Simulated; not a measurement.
AlBAs2 as one 8-atom ordering (R3m) on the zincblende lattice was put through the program (plane waves). The geometry is the r2SCAN minimum.

The cell given to it:
```xyz
8
Lattice="1.8474 1.0666 12.3214 -1.8474 1.0666 12.3214 0.0000 -2.1332 12.3214" Properties=species:S:1:pos:R:3 pbc="T T T"
B     1.8474    1.0666   12.1778
B     0.0000    0.0000    9.4629
Al    0.0000    0.0000   18.6644
Al    0.0000    0.0000   27.5659
As    0.0000    0.0000   11.5294
As    0.0000    0.0000   21.1285
As    0.0000    0.0000   29.9918
As    0.0000    0.0000    1.9348
```

The output, standing remarks left out:
```
scf.n_extra_bands = 6 over 36 filled bands (N_el = 72.0): the run solves 42 bands
Pseudopotential: B, paw, valence charge 3, recommended cutoff 420 eV (normal)
Pseudopotential: Al, paw, valence charge 3, recommended cutoff 420 eV (normal)
Pseudopotential: As, paw, valence charge 15, recommended cutoff 420 eV (normal)
Functional definition: PBE
Crystal: 8 atoms, lattice volume = 145.678 Å³
Basis set: ecut = 420 eV, 2843 PW (Γ), FFT grids on a1−a3, a2−a3, a3
Bands: 42, of which v1, the nominal top of the filled ones, is band 36 counted from 1 (35 counted from 0)
Symmetry: 6 space group operations
Space group: R3m (ITA 160)
k-points: 65 of 512 (time reversal used)
preconditioner: auto → Resta (q_TF=auto, 2.426 Å⁻¹)  ε∞=5.1  [insulator: Δε(μ)=0.739 eV  σ=0.020 eV  ℏωp=17.4 eV]
SCF 1 converged in 7 iterations: F = -20811.673864 eV  dr2 = 5.82e-8
SCF converged after 7 iterations
Free energy (F): -20811.673864 eV
Fermi energy:    8.946336 eV
--- Forces (eV/Å), atoms counted from 1 ---
  atom   1  B       0.00000      0.00000    -0.05773
  atom   2  B       0.00000      0.00000    -0.08788
  atom   3  Al      0.00000      0.00000      0.09376
  atom   4  Al      0.00000      0.00000      0.08757
  atom   5  As      0.00000      0.00000      0.07549
  atom   6  As      0.00000      0.00000      0.11125
  atom   7  As      0.00000      0.00000    -0.08170
  atom   8  As      0.00000      0.00000    -0.14070
--- Stress (GPa, compression-positive) ---
        1.719404       0.000000       0.000000
        0.000000       1.719404       0.000000
        0.000000       0.000000       2.201807
  P = ⅓ Tr σ = 1.8802 GPa (18.802 kbar)
--- Band table (eV; the first three rows and the last of 65) ---
  k-point 0: bands = […, 7.2503, 7.9004, 8.1256, 8.1256, 8.6418, 8.6418, 9.2639, 9.6086, 10.9368, 11.4039, …]
  k-point 1: bands = […, 6.9552, 6.9752, 7.2321, 7.8742, 7.8816, 8.3550, 10.1163, 10.3324, 11.1269, 11.6329, …]
  k-point 2: bands = […, 5.4248, 5.9667, 6.3780, 7.2464, 7.3334, 7.8217, 9.8956, 10.3887, 11.0222, 11.5386, …]
  k-point 64: bands = […, 7.2383, 7.2383, 8.1935, 8.1935, 8.5693, 8.5693, 9.2564, 9.7833, 11.2848, 11.4737, …]
```

Problem. Reconstruct the input, leaving the band path aside.

Solution.
```yaml
crystal:
  # lattice and atoms as above
kpoints:
  mp_grid: { grid: [8, 8, 8] }
hamiltonian:
  xc: pbe
scf:
  occupations: { method: fermi_dirac, width: 0.02 }
  n_extra_bands: 6
output:
  forces: true
  stress: true
  eigenvalues: true
```
A single point prints forces and stress when the output block asks for them. Keys that aren't typed take their defaults; thresholds and the kind of smearing can't be read off these lines.

Command: `dft run input.yaml --threads 4 --pin off --max-ram 6451MiB --backend cpu --events-out ev --progress --plain --runs-dir out`. Wall time 32 s on 4 threads of Intel(R) Xeon(R) Processor @ 2.50GHz (Skylake/Cascade Lake), on a shared host; peak host memory 0.64 GiB.

The calculation is spin-unpolarised, and the structure need not be a phase that has been made.

Spin-orbit coupling is left out.
